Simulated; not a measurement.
All numbers below come from DFT PBE, scalar-relativistic, plane waves, PAW. Settings: cutoff 420 eV, Γ-centred meshes spaced at most about 0.3 Å⁻¹, and about 0.25 Å⁻¹ or finer for metals (2π included), Gaussian smearing. No spin polarisation.

All energies are static (0 K, no zero-point motion).

Question: Order these relaxed structures of B₂O by energy, lowest first, with the energy over the lowest of them.
1.

Space group Fmmm (No. 69). a = 2.960 Å, b = 4.856 Å, c = 7.253 Å, α = 90.00°, β = 90.00°, γ = 90.00°
```json
{"atom": "B", "site": "8i", "symmetry": "mm2", "x": "0.5000", "y": "0.0000", "z": "0.1856"}
{"atom": "O", "site": "4b", "symmetry": "mmm", "x": "0.5000", "y": "0.0000", "z": "0.0000"}
```

2.

Space group C2/m (No. 12). a = 3.933 Å, b = 8.368 Å, c = 2.772 Å, α = 90.00°, β = 110.63°, γ = 90.00°
| atom | site | symmetry | x | y | z |
| --- | --- | --- | --- | --- | --- |
| B | 4i | m | 0.8643 | 0.0000 | 0.6822 |
| O | 2d | 2/m | 0.5000 | 0.0000 | 0.5000 |

Answer: 1 (0 meV/atom), 2 (97 meV/atom). Counting O atoms around B (those within 1.25 times the shortest such distance or 1.15 times the sum of covalent radii, 1.27 where that leaves under three): cell 1 has B 1; cell 2 has B 1. Cell 1 and cell 2 both hold B–B chains. Both come from invented guesses.

No dispersion correction is applied, so the spacing and binding between layers, chains or molecules are poorly described (Fmmm, C2/m), and this can change margins and order among such cells. Cells relaxed within their symmetry can be saddle points. Some candidate types were left out of the draw beforehand, so a known form may be missing.
